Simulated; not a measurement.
# TaO2: one candidate of a structure search, part 2 of 2

Where does this trial cell of TaO2 go when cell and atoms are let free?

DFT PBE+D3(BJ), scalar-relativistic, plane waves, PAW.

**4. Relaxation on the finer mesh**

The end of the coarse run is made exact in the group found at a tolerance of 0.06 Å and reduced to its primitive cell.

The input, input.yaml:

```yaml
crystal:
  lattice:
    - [1.5266892457, 0.881434447, 4.5670030927]
    - [-1.5266892457, 0.881434447, 4.5670030927]
    - [0.0, -1.7628688939, 4.5670030927]
  atoms:
    - { symbol: Ta, position: [0.5, 0.5, 0.5] }
    - { symbol: O, position: [0.7532840829, 0.7532840829, 0.7532840829] }
    - { symbol: O, position: [0.2467159171, 0.2467159171, 0.2467159171] }
basis:
  ecutwfc: 420
kpoints:
  mp_grid: { grid: [18, 18, 18] }
hamiltonian:
  xc: pbe
  dispersion: d3bj
scf:
  occupations: { method: gaussian, width: 0.1 }
output:
  forces: true
  stress: true
  eigenvalues: true
  write_density: true
  write_potential: true
  elf: true
  volumetric_format: npy
relax:
  adjacent_minimum: "off"
  f_tol: 0.01
  max_steps: 80
  cell: { stress_tol: 0.05 }
```

Run with:

```console
$ dft run input.yaml --threads 1 --pin off --max-ram 2048MiB --backend cpu --events-out ev --progress --plain --runs-dir out
```

Log:

```text
Warning: RAYON_NUM_THREADS=1 ignored (pool sized by the plan → 1); use --threads N
basis.fft_grid_basis auto: the FFT boxes are laid along the combinations [[1, -1, 0], [0, 1, 0], [0, -1, 1]] of the cell's own vectors, 3.053, 4.895 and 3.053 Å long. The dense box has 24×36×24 points. Along the cell's own vectors, as sized, it would have 36×36×36, 2.25 times as many. Of the 12 symmetry operations that the crystal satisfies within crystal.symmetry.tolerance (time reversal apart; of a slab, those that keep its plane) the dense box along the cell's own vectors carries 12, and the one as laid loses 8 of those. basis.fft_grid_basis: typed keeps the cell's own vectors: state it where this run's energies or levels are differenced outside the engine with another run's, or held beside a run that keeps those vectors. Those combinations have planes normal to reciprocal vector 3, as the cell's own vectors have. Each planar average written beside output.write_density, output.write_potential has a row for each plane of the box: 24. The volumetric files lie along those combinations, not along the cell's own vectors: a cube or XSF file states them, and fields.json those of NumPy files.
Engine: dft, aarch64-unknown-linux-gnu
Pseudopotentials: kind: paw
Pseudopotential: Ta, paw, valence charge 13, recommended cutoff 420 eV (normal), Ta.paw
Pseudopotential: O, paw, valence charge 6, recommended cutoff 420 eV (normal), O.paw
Functional definition: PBE
  parameter kappa = 0.804
  parameter beta = 0.06672455060314922
  exchange = pbe_x(kappa = kappa, mu = beta*pi^2/3)
  correlation = pbe_c(beta = beta)
Crystal: 3 atoms, lattice volume = 36.874 Å³
Basis set: ecut = 420 eV, 711 PW (Γ), FFT grids on a1−a2, a2, −a2+a3, exchange–correlation on 48×72×48 points (8 copies of the dense FFT grid, shifted against one another)
Bands: 17, of which v1, the nominal top of the filled ones, is band 13 counted from 1 (12 counted from 0)
Symmetry: 12 space group operations
Space group: R-3m (ITA 166), of the structure as read, at distance tolerance 3.3e-5 Å
k-points: 580 of 5832
Non-local potential: Ta, projectors of the file, l = 0: 3, l = 1: 2, l = 2: 2, l = 3: 1
Non-local potential: O, projectors of the file, l = 0: 2, l = 1: 2, l = 2: 1
PAW form: soft (Blöchl's): semilocal exchange-correlation on the pseudo side does not see the compensation charge
PAW one-centre angular grid: Ta, 590 points (default); XC on 64 Gauss nodes
PAW one-centre angular grid: O, 110 points (default); XC on 64 Gauss nodes
Initial density: superposition of atomic densities (neutral atoms: chi_scale 0, normalization atom), corrected by the library's trained network
Initial wavefunctions: pseudopotential atomic-orbital guess
Functional: x = pbe(κ = 0.804, μ = 0.2195149727645171), c = pbe(β = 0.06672455060314922)
SCF iter   1: F=—  HF=-11069.737594 eV  |F-HF|=—  |Δ(HF+E_count)|=         —  Δρ=7.61e-3  dr2=1.35e-2  ethr=1.77e-3  ⟨swp⟩=5.9  Hψ=52604  notcnv=0
preconditioner: auto → LDOS  [metal: Δε(μ)=0.001 eV  Ē_g=12.190 eV  σ=0.100 eV  W_gap=0.01  n_scr=14 (ndim 8)  ℏωp=25.2 eV  f_vac=0.058  D(μ)=2.70/eV (n_scr^D=28)  β→1.0]
SCF iter   2: F=—  HF=-11069.736596 eV  |F-HF|=—  |Δ(HF+E_count)|=   9.98e-4  Δρ=3.80e-3  dr2=2.75e-3  ethr=5.40e-5  ⟨swp⟩=2.0  Hψ=19432  notcnv=0
SCF iter   3: F=—  HF=-11069.735709 eV  |F-HF|=—  |Δ(HF+E_count)|=   8.88e-4  Δρ=7.08e-4  dr2=1.88e-4  ethr=1.10e-5  ⟨swp⟩=2.0  Hψ=14180  notcnv=0
SCF iter   4: F=—  HF=-11069.735717 eV  |F-HF|=—  |Δ(HF+E_count)|=   8.84e-6  Δρ=1.85e-4  dr2=1.53e-5  ethr=7.51e-7  ⟨swp⟩=2.1  Hψ=13540  notcnv=0
SCF iter   5: F=—  HF=-11069.735711 eV  |F-HF|=—  |Δ(HF+E_count)|=   6.37e-6  Δρ=4.43e-5  dr2=7.92e-7  ethr=6.10e-8  ⟨swp⟩=2.6  Hψ=14412  notcnv=0
SCF iter   6: F=-11069.735711 eV  HF=-11069.735711 eV  |F-HF|=1.87e-8  |Δ(HF+E_count)|=   1.50e-8  Δρ=1.20e-5  dr2=4.71e-8  ethr=4.00e-10  ⟨swp⟩=11.2  Hψ=75371  notcnv=0
SCF 1 converged in 6 iterations: F = -11069.735711 eV  dr2 = 4.71e-8
relax step   1: F+E_penalty+E_count = -11069.73571100 eV  Δ(F+E_penalty+E_count) = +0.000e0 eV  max|allowed force component| = 9.655e-2 eV/Å  Δτ_max = 0.0000 Å  P = +0.133 GPa  Ω = 36.874 Å³  (6 SCF iters, dr2 threshold 1.00e-7 eV, accepted)
Crystal: 3 atoms, lattice volume = 36.904 Å³
Initial density: handed on by an earlier stage of this run
Initial wavefunctions: those handed on with the density
iter 1 solved again at ethr=6.05e-6 eV; its pass at ethr=3.10e-3 eV (dr2=1.51e-3 eV) is discarded
SCF iter   1: F=—  HF=-11069.739205 eV  |F-HF|=—  |Δ(HF+E_count)|=         —  Δρ=2.03e-3  dr2=1.47e-3  ethr=6.05e-6  ⟨swp⟩=2.1  Hψ=60787  notcnv=0
preconditioner: auto → LDOS  [metal: Δε(μ)=0.005 eV  Ē_g=12.210 eV  σ=0.100 eV  W_gap=0.03  n_scr=14 (ndim 8)  ℏωp=25.2 eV  f_vac=0.062  D(μ)=2.29/eV (n_scr^D=28)  β→1.0]
SCF iter   2: F=—  HF=-11069.738951 eV  |F-HF|=—  |Δ(HF+E_count)|=   2.54e-4  Δρ=5.89e-4  dr2=8.10e-5  ethr=5.87e-6  ⟨swp⟩=2.0  Hψ=13361  notcnv=0
SCF iter   3: F=—  HF=-11069.738926 eV  |F-HF|=—  |Δ(HF+E_count)|=   2.45e-5  Δρ=2.10e-4  dr2=1.81e-5  ethr=3.24e-7  ⟨swp⟩=2.0  Hψ=16780  notcnv=0
SCF iter   4: F=—  HF=-11069.738924 eV  |F-HF|=—  |Δ(HF+E_count)|=   2.30e-6  Δρ=9.47e-5  dr2=4.42e-6  ethr=7.24e-8  ⟨swp⟩=1.1  Hψ=10055  notcnv=0
SCF iter   5: F=-11069.738923 eV  HF=-11069.738923 eV  |F-HF|=1.51e-7  |Δ(HF+E_count)|=   8.05e-7  Δρ=1.96e-5  dr2=1.97e-7  ethr=1.20e-9  ⟨swp⟩=9.2  Hψ=76518  notcnv=0
SCF 2 converged in 5 iterations: F = -11069.738923 eV  dr2 = 1.97e-7
relax step   2: F+E_penalty+E_count = -11069.73892289 eV  Δ(F+E_penalty+E_count) = -3.212e-3 eV  max|allowed force component| = 1.047e-2 eV/Å  Δτ_max = 0.0035 Å  P = +0.332 GPa  Ω = 36.904 Å³  energy of the carried Pulay correction = -1.235e-4 eV  (5 SCF iters, dr2 threshold 3.00e-7 eV, accepted)
Crystal: 3 atoms, lattice volume = 37.316 Å³
iter 1 solved again at ethr=1.35e-6 eV; its pass at ethr=3.10e-3 eV (dr2=3.38e-4 eV) is discarded
SCF iter   1: F=—  HF=-11069.737493 eV  |F-HF|=—  |Δ(HF+E_count)|=         —  Δρ=1.34e-3  dr2=3.47e-4  ethr=1.35e-6  ⟨swp⟩=2.1  Hψ=65228  notcnv=0
preconditioner: auto → LDOS  [metal: Δε(μ)=0.004 eV  Ē_g=12.214 eV  σ=0.100 eV  W_gap=0.02  n_scr=14 (ndim 8)  ℏωp=25.1 eV  f_vac=0.072  D(μ)=2.20/eV (n_scr^D=22)  β→1.0]
SCF iter   2: F=—  HF=-11069.737508 eV  |F-HF|=—  |Δ(HF+E_count)|=   1.49e-5  Δρ=2.84e-4  dr2=1.74e-5  ethr=1.35e-6  ⟨swp⟩=2.0  Hψ=13660  notcnv=0
SCF iter   3: F=—  HF=-11069.737504 eV  |F-HF|=—  |Δ(HF+E_count)|=   3.90e-6  Δρ=1.16e-4  dr2=3.96e-6  ethr=6.97e-8  ⟨swp⟩=2.0  Hψ=14760  notcnv=0
SCF iter   4: F=—  HF=-11069.737503 eV  |F-HF|=—  |Δ(HF+E_count)|=   8.07e-7  Δρ=3.77e-5  dr2=5.25e-7  ethr=1.58e-8  ⟨swp⟩=2.0  Hψ=13815  notcnv=0
SCF iter   5: F=-11069.737503 eV  HF=-11069.737503 eV  |F-HF|=2.07e-8  |Δ(HF+E_count)|=   3.58e-9  Δρ=1.01e-5  dr2=3.80e-8  ethr=1.20e-9  ⟨swp⟩=10.7  Hψ=73457  notcnv=0
SCF 3 converged in 5 iterations: F = -11069.737503 eV  dr2 = 3.80e-8
relax step   3: F+E_penalty+E_count = -11069.73750319 eV  Δ(F+E_penalty+E_count) = +1.420e-3 eV  max|allowed force component| = 7.609e-3 eV/Å  Δτ_max = 0.0112 Å  P = -0.134 GPa  Ω = 37.316 Å³  energy of the carried Pulay correction = -1.852e-3 eV  (5 SCF iters, dr2 threshold 3.00e-7 eV, accepted)
[... 8 lines left out ...]
relax step   4: F+E_penalty+E_count = -11069.73819437 eV  Δ(F+E_penalty+E_count) = -6.912e-4 eV  max|allowed force component| = 4.704e-3 eV/Å  Δτ_max = 0.0041 Å  P = -0.039 GPa  Ω = 37.176 Å³  energy of the carried Pulay correction = -1.268e-3 eV  (4 SCF iters, dr2 threshold 8.40e-8 eV, accepted)
[... 10 lines left out ...]
relax step   5: F+E_penalty+E_count = -11069.73996977 eV  Δ(F+E_penalty+E_count) = -1.775e-3 eV  max|allowed force component| = 5.323e-3 eV/Å  Δτ_max = 0.0000 Å  P = +0.040 GPa  Ω = 37.176 Å³  stress off target by 2.00e-1 GPa  SCF on the basis re-selected at this cell (its energy is not comparable with the rows above)  (6 SCF iters)
[... 8 lines left out ...]
relax step   6: F+E_penalty+E_count = -11069.73959353 eV  Δ(F+E_penalty+E_count) = +3.762e-4 eV  max|allowed force component| = 4.796e-4 eV/Å  Δτ_max = 0.0035 Å  P = +0.037 GPa  Ω = 37.298 Å³  energy of the carried Pulay correction = -5.093e-4 eV  (3 SCF iters, dr2 threshold 1.00e-7 eV, accepted)
[... 8 lines left out ...]
relax step   7: F+E_penalty+E_count = -11069.74010948 eV  Δ(F+E_penalty+E_count) = -5.159e-4 eV  max|allowed force component| = 6.367e-4 eV/Å  Δτ_max = 0.0000 Å  P = +0.046 GPa  Ω = 37.298 Å³  stress off target by 6.80e-2 GPa  SCF on the basis re-selected at this cell (its energy is not comparable with the rows above)  (5 SCF iters)
[... 9 lines left out ...]
relax step   8: F+E_penalty+E_count = -11069.73991970 eV  Δ(F+E_penalty+E_count) = +1.898e-4 eV  max|allowed force component| = 1.635e-4 eV/Å  Δτ_max = 0.0012 Å  P = -0.009 GPa  Ω = 37.347 Å³  energy of the carried Pulay correction = -2.000e-4 eV  (4 SCF iters, dr2 threshold 1.16e-8 eV, accepted)
iter 1 solved again at ethr=2.71e-8 eV; its pass at ethr=3.10e-3 eV (dr2=6.78e-6 eV) is discarded
SCF iter   1: F=—  HF=-11069.739974 eV  |F-HF|=—  |Δ(HF+E_count)|=         —  Δρ=1.47e-4  dr2=1.85e-7  ethr=2.71e-8  ⟨swp⟩=4.1  Hψ=83675  notcnv=0
SCF iter   2: F=—  HF=-11069.740127 eV  |F-HF|=—  |Δ(HF+E_count)|=   1.53e-4  Δρ=6.51e-6  dr2=9.40e-9  ethr=7.41e-10  ⟨swp⟩=2.1  Hψ=14837  notcnv=0
SCF iter   3: F=—  HF=-11069.740127 eV  |F-HF|=—  |Δ(HF+E_count)|=   1.76e-9  Δρ=2.96e-6  dr2=1.87e-9  ethr=3.76e-11  ⟨swp⟩=2.0  Hψ=14854  notcnv=0
SCF iter   4: F=—  HF=-11069.740127 eV  |F-HF|=—  |Δ(HF+E_count)|=  3.82e-11  Δρ=9.06e-7  dr2=1.86e-10  ethr=7.49e-12  ⟨swp⟩=2.0  Hψ=13303  notcnv=0
SCF iter   5: F=-11069.740127 eV  HF=-11069.740127 eV  |F-HF|=0.00e0  |Δ(HF+E_count)|=  1.06e-10  Δρ=2.28e-7  dr2=1.60e-11  ethr=1.00e-12  ⟨swp⟩=7.5  Hψ=49708  notcnv=0
SCF 9 converged in 5 iterations: F = -11069.740127 eV  dr2 = 1.60e-11
relax step   9: F+E_penalty+E_count = -11069.74012721 eV  Δ(F+E_penalty+E_count) = -2.075e-4 eV  max|allowed force component| = 1.538e-4 eV/Å  Δτ_max = 0.0000 Å  P = +0.001 GPa  Ω = 37.347 Å³  stress off target by 1.20e-2 GPa  SCF on the basis re-selected at this cell (its energy is not comparable with the rows above)  (5 SCF iters)
basis re-selected at this cell: Δ(F+E_penalty+E_count) = -2.075e-4 eV, ΔP = +0.010 GPa vs the last step (what re-selecting the basis moved, of the pressure what is left beyond the Pulay correction that the steps carried, after the strain that the cell walked since its last selection, with what the two solves' SCF thresholds leave and, on support functions, any second-order correction that the steps lacked; it is no measure of the basis error at this ecutwfc). This SCF's stress stands 1.20e-2 GPa from its target on what of the cell is left free (relax.cell.stress_tol is 5.00e-2 GPa) and its largest allowed force component is 1.54e-4 eV/Å (relax.f_tol is 1.00e-2 eV/Å): within both
SCF converged after 5 iterations
Free energy (F): -11069.740127 eV
Harris-Foulkes:  -11069.740127 eV  (|F-HF|=0.00e0)
Internal energy: -11069.729262 eV  (E = F + TS)
E sigma→0 (E₀):  -11069.734694 eV
Entropy (-TS):   -0.010866 eV (-3.622 meV/atom)
Fermi energy:    12.630783 eV
--- Per-component energies (eV) ---
  E_band       = -197.387961
  E_kinetic    = 716.006936
  E_local      = -1660.703519  (includes V_loc(G=0)·N_el)
  E_nonlocal   = 109.893272
  E_hartree    = 606.716496
  E_xc         = -365.768489
  E_vxc        = -391.966972  (∫ρ·V_xc dr)
  E_paw        = -8712.531082  (= ΣΔE_a)
  E_vpaw       = -184.055740  (= ΣTr[D̂ρ^β])
  E_aug_tail   = 0.005076  (compensation charges beyond the density's cutoff)
  E_ewald      = -1762.659553
  E_disp       = -0.688398  (pairwise vdW)
  E_smearing   = -0.010866  (= −TS)
  E_closure    = 0.000000  (closes the sum)
  Σ components = -11069.740127   (vs F -11069.740127, Δ=0.00e0)
--- Forces (eV/Å), atoms counted from 1 ---
  atom   1  Ta    -0.00000000     0.00000000    -0.00000000
  atom   2  O     -0.00000000     0.00000000     0.00015379
  atom   3  O      0.00000000    -0.00000000    -0.00015379
  max |Σ_I F_I| component: 1.16e-18 eV/Å
--- Stress (GPa, compression-positive) ---
       -0.003978       0.000000       0.000000
        0.000000      -0.003978       0.000000
        0.000000       0.000000       0.011965
  P = ⅓ Tr σ = 0.0013 GPa (0.013 kbar)
--- Band table (eV; the first three rows and the last of 580) ---
  k-point 0: bands = ["-57.3189", "-23.8908", "-23.5764", "-23.5764", "-8.7313", "-6.7159", "4.1272", "5.2453", "5.2453", "8.5515", "8.5515", "8.8505", "12.7347", "12.7347", "14.4658", "15.1157", "17.8804"]
  k-point 1: bands = ["-57.3173", "-23.8850", "-23.6051", "-23.5820", "-8.6797", "-6.7497", "4.1923", "5.2480", "5.2839", "8.3650", "8.4872", "8.8547", "12.7329", "12.8299", "14.4638", "15.2859", "17.7425"]
  k-point 2: bands = ["-57.3127", "-23.8681", "-23.6866", "-23.5981", "-8.5328", "-6.8441", "4.3723", "5.2699", "5.3908", "7.8768", "8.3230", "8.8572", "12.7124", "13.0885", "14.4638", "15.7238", "17.5626"]
  k-point 579: bands = ["-57.3189", "-23.8952", "-23.5766", "-23.5766", "-8.5245", "-6.9894", "5.2015", "5.2998", "5.2998", "7.2368", "8.4446", "8.4446", "12.7835", "12.7835", "14.0452", "16.8930", "17.8475"]
--- Relaxed structure (6 steps of the walk, 6 accepted, 3 SCFs on fresh bases) ---
  F+E_penalty+E_count = -11069.74012721 eV   max|allowed force component| = 1.538e-4 eV/Å   (the final SCF, on the basis selected at the relaxed cell)
  cell:  # Å, volume = 37.3467 Å³
    - [1.518025624603922, 0.8764325030188975, 4.6784680484691625]
    - [-1.518025624603922, 0.8764325030188975, 4.6784680484691625]
    - [-8.591947959929789e-34, -1.752865005986575, 4.6784680484787575]
  atoms:
    - { symbol: Ta, position: [0.4999999999999999, 0.4999999999999999, 0.5000000000000001] }
    - { symbol: O, position: [0.7538860860768318, 0.7538860860768318, 0.7538860860768319] }
    - { symbol: O, position: [0.24611391392316806, 0.24611391392316806, 0.24611391392316811] }
```

Wall time 5.6 min (1 thread of Arm Neoverse N1, shared host); peak memory 0.7 GiB.

Step by step:

| step | energy from step 1 (eV/cell) | largest force component (eV/Å) | pressure (GPa) | volume (Å³) |
| --- | --- | --- | --- | --- |
| 1 | 0.0000 | 0.0965 | 0.13 | 36.87 |
| 2 | -0.0032 | 0.0105 | 0.33 | 36.90 |
| 3 | -0.0018 | 0.0076 | -0.13 | 37.32 |
| 4 | -0.0025 | 0.0047 | -0.04 | 37.18 |
| 5 | -0.0043 | 0.0053 | 0.04 | 37.18 |
| 6 | -0.0039 | 0.0005 | 0.04 | 37.30 |
| 7 | -0.0044 | 0.0006 | 0.05 | 37.30 |
| 8 | -0.0042 | 0.0002 | -0.01 | 37.35 |
| 9 | -0.0044 | 0.0002 | 0.00 | 37.35 |

Step 1 is the start. Steps 5, 7, 9 each repeat the geometry before them on a plane-wave basis chosen anew, so the energy can jump there without any move. The walk judges its steps with a correction for the finite basis (Pulay term) that this column leaves out, so accepted steps can climb here and lower ones be refused.

Lengths and angles in the start's conventional setting:

|  | before | after | change |
| --- | --- | --- | --- |
| a (Å) | 3.053 | 3.036 | -0.6 % |
| b (Å) | 3.053 | 3.036 | -0.6 % |
| c (Å) | 13.701 | 14.035 | +2.4 % |
| volume (Å³/atom) | 12.29 | 12.45 | +1.3 % |
| shortest distance (Å) | 2.076 | 2.077 | +0.1 % |
| space group (0.01 Å) | R-3m | R-3m | same |

Forces and stress were held to the start's 12 operations: a distortion of lower symmetry was not tested.

Axes a, b and c in the maps are those of this run's conventional cell (a, b, c = 3.036, 3.036, 14.035 Å).

Density in a lattice plane of the grid's cell (edges 3.04 and 14.04 Å, at 0.000 of the third edge), which holds Ta and O.

Values in e/Å³, 12 rows by 6 columns:
```
0.06 0.11 0.34 0.62 0.34 0.11
0.32 0.30 0.55 1.10 0.55 0.30
7.62 3.04 0.36 0.12 0.36 3.04
0.09 0.06 0.03 0.03 0.03 0.06
0.22 0.21 0.34 0.52 0.34 0.21
3.07 3.98 0.61 0.25 0.61 3.98
0.22 0.21 0.34 0.52 0.34 0.21
0.09 0.06 0.03 0.03 0.03 0.06
7.62 3.04 0.36 0.12 0.36 3.04
0.32 0.30 0.55 1.10 0.55 0.30
0.06 0.11 0.34 0.62 0.34 0.11
0.01 0.02 0.03 0.05 0.03 0.02
```
Columns run along the first of these edges and rows up along the second, over one cell in 6 and 12 even steps from the bottom left corner. Atoms in the plane (fractional): Ta at (0.00, 0.50), O at (0.00, 0.75), O at (0.00, 0.25).

ELF in the same plane.

Ten even steps from ' ' (0.00) to '@' (0.83):
```
    ==**==  
  ..==**==..
::....--....
%%##..--..##
--@@++  ++@@
@@%%::  ::%%
      ..    
  ..++##++..
%%++::**::++
  %%::::::%%
%%++::**::++
  ..++##++..
      ..    
@@%%::  ::%%
--@@++  ++@@
%%##..--..##
::....--....
  ..==**==..
    ==**==  
            
```
Columns run along the first of these edges and rows up along the second, over one cell in 6 and 20 even steps from the bottom left corner. Atoms in the plane (fractional): Ta at (0.00, 0.50), O at (0.00, 0.75), O at (0.00, 0.25).

Both are smooth fields of the valence electrons: close to the nuclei they are not physical.

The highest ELF values outside the cores: 0.87 beside O, off the lines to its neighbours, 0.6 Å from O.

**5. Summary of results**

This closing draws on all 2 parts. Changes of volume or cell count from the first structure of part 1.

```
                                                              quantity                                                                        value
                                symmetry at the end (tolerance 0.05 Å)                                                   space group R-3m (No. 166)
                                                     conventional cell  a = 3.036 Å, b = 3.036 Å, c = 14.035 Å, α = 90.00°, β = 90.00°, γ = 120.00°
                                                                volume                                                                12.45 Å³/atom
energy over the elements (uncorrected; H, N, O, F and Cl as molecules)                                                                -2.29 eV/atom
                                                       gap on the mesh                                                                 none (metal)
```

The space group R-3m (No. 166) is kept, and the volume per atom grows by 5.2 % from the first guess. A negative formation energy is needed for stability but isn't enough; other structures and compounds were not set against it here. No finished test with a distortion of lower symmetry is shown, so the end may be a saddle point. Spin-orbit coupling is left out for Ta. Spin polarisation is off in the runs that give these values; a magnetic solution could lie lower.
